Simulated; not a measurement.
Input

```yaml
crystal:
  lattice:
    - [-1.8597878895, 1.8597878895, 1.8597878895]
    - [1.8597878895, -1.8597878895, 1.8597878895]
    - [1.8597878895, 1.8597878895, -1.8597878895]
  atoms:
    - { symbol: Lu, position: [0.0, 0.0, 0.0] }
hamiltonian:
  xc: pbesol
  pseudopotentials:
    kind: paw
    paw:
      Lu: "pseudopotentials/Lu.paw"
basis:
  ecutwfc: 420
  fft_grid_basis: typed
kpoints:
  mp_grid: { grid: [13, 13, 13], shift: [0, 0, 0] }
magnetization:
  spin_polarized: false
scf:
  occupations: { method: fermi_dirac, width: 0.1 }
  lower_state_search: "off"
output:
  stress: true
```

Terminal output

```
Warning: the record states the generating functional pbe (its physics header spells it `PBE`), which answers neither for hamiltonian.xc's functional nor for the pbesol family's — results may be inconsistent (PPs are generated against a specific XC)
Engine: dft, aarch64-unknown-linux-gnu
Pseudopotentials: kind: paw
Pseudopotential: Lu, paw, valence charge 25, recommended cutoff 420 eV (normal) 
Functional definition: PBEsol
  exchange = pbesol_x
  correlation = pbesol_c
Crystal: 1 atoms, lattice volume = 25.731 Å³
Basis set: ecut = 420 eV, 531 PW (Γ)
Bands: 17, of which v1, the nominal top of the filled ones, is band 13 counted from 1 (12 counted from 0)
Symmetry: 48 space group operations
Space group: Im-3m (ITA 229), of the structure as read, at distance tolerance 3.0e-5 Å
k-points: 84 of 2197
Non-local potential: Lu, projectors of the file, l = 0: 3, l = 1: 2, l = 2: 2, l = 3: 3
PAW form: soft (Blöchl's): semilocal exchange-correlation on the pseudo side does not see the compensation charge
PAW frozen core: Lu, regenerated for the run's functional, and the local potential with it (the file was generated under x = pbe(κ = 0.804, μ = 0.2195149727645171), c = pbe(β = 0.06672455060314922))
PAW one-centre angular grid: Lu, 590 points (default); XC on 64 Gauss nodes
Initial density: superposition of atomic densities (neutral atoms: chi_scale 0, normalization atom), corrected by the library's trained network
Initial wavefunctions: pseudopotential atomic-orbital guess
Functional: x = pbesol(κ = 0.804, μ = 0.12345679012345678), c = pbesol(β = 0.046)
SCF iter   1: F=—  HF=-14611.341306 eV  |F-HF|=—  |Δ(HF+E_count)|=         —  Δρ=1.87e-3  dr2=4.63e-4  ethr=1.77e-3  ⟨swp⟩=5.3  Hψ=8067  notcnv=0
SCF iter   2: F=—  HF=-14611.338424 eV  |F-HF|=—  |Δ(HF+E_count)|=   2.88e-3  Δρ=1.46e-3  dr2=3.78e-4  ethr=1.85e-6  ⟨swp⟩=4.1  Hψ=4565  notcnv=0
SCF iter   3: F=—  HF=-14611.338005 eV  |F-HF|=—  |Δ(HF+E_count)|=   4.18e-4  Δρ=6.95e-4  dr2=5.89e-5  ethr=1.51e-6  ⟨swp⟩=3.7  Hψ=3116  notcnv=0
SCF iter   4: F=—  HF=-14611.338026 eV  |F-HF|=—  |Δ(HF+E_count)|=   2.08e-5  Δρ=3.04e-4  dr2=9.94e-6  ethr=2.36e-7  ⟨swp⟩=2.2  Hψ=2628  notcnv=0
SCF iter   5: F=—  HF=-14611.338035 eV  |F-HF|=—  |Δ(HF+E_count)|=   8.53e-6  Δρ=3.53e-5  dr2=3.41e-7  ethr=3.98e-8  ⟨swp⟩=2.1  Hψ=2452  notcnv=0
SCF iter   6: F=-14611.338034 eV  HF=-14611.338034 eV  |F-HF|=1.17e-8  |Δ(HF+E_count)|=   7.80e-7  Δρ=1.13e-5  dr2=2.57e-8  ethr=4.00e-10  ⟨swp⟩=7.0  Hψ=7810  notcnv=0
SCF 1 converged in 6 iterations: F = -14611.338034 eV  dr2 = 2.57e-8
SCF converged after 6 iterations
Free energy (F): -14611.338034 eV
Harris-Foulkes:  -14611.338034 eV  (|F-HF|=1.17e-8)
Internal energy: -14611.272394 eV  (E = F + TS)
E sigma→0 (E₀):  -14611.305214 eV
Entropy (-TS):   -0.065640 eV (-65.640 meV/atom)
Fermi energy:    15.758060 eV
--- Per-component energies (eV) ---
  E_band       = 48.250321
  E_kinetic    = 421.489627
  E_local      = -6436.014445  (includes V_loc(G=0)·N_el)
  E_nonlocal   = 582.361645
  E_hartree    = 2695.510453
  E_xc         = -217.098505
  E_vxc        = -258.323668  (∫ρ·V_xc dr)
  E_paw        = -7256.021157  (= ΣΔE_a)
  E_vpaw       = 347.722788  (= ΣTr[D̂ρ^β])
  E_aug_tail   = 0.000039  (compensation charges beyond the density's cutoff)
  E_ewald      = -4402.692219
  E_core_change = 1.192168  (= ΣΔE_core)
  E_smearing   = -0.065640  (= −TS)
  E_closure    = 0.000000  (closes the sum)
  Σ components = -14611.338034   (vs F -14611.338034, Δ=0.00e0)
--- Stress (GPa, compression-positive) ---
        4.279281      -0.000000       0.000000
       -0.000000       4.279281      -0.000000
        0.000000       0.000000       4.279281
  P = ⅓ Tr σ = 4.2793 GPa (42.793 kbar)
```

Cost: the PBEsol equation of state behind this needed 1.4 s (wall time) on 2 threads (processor not recorded). The program was a development build.
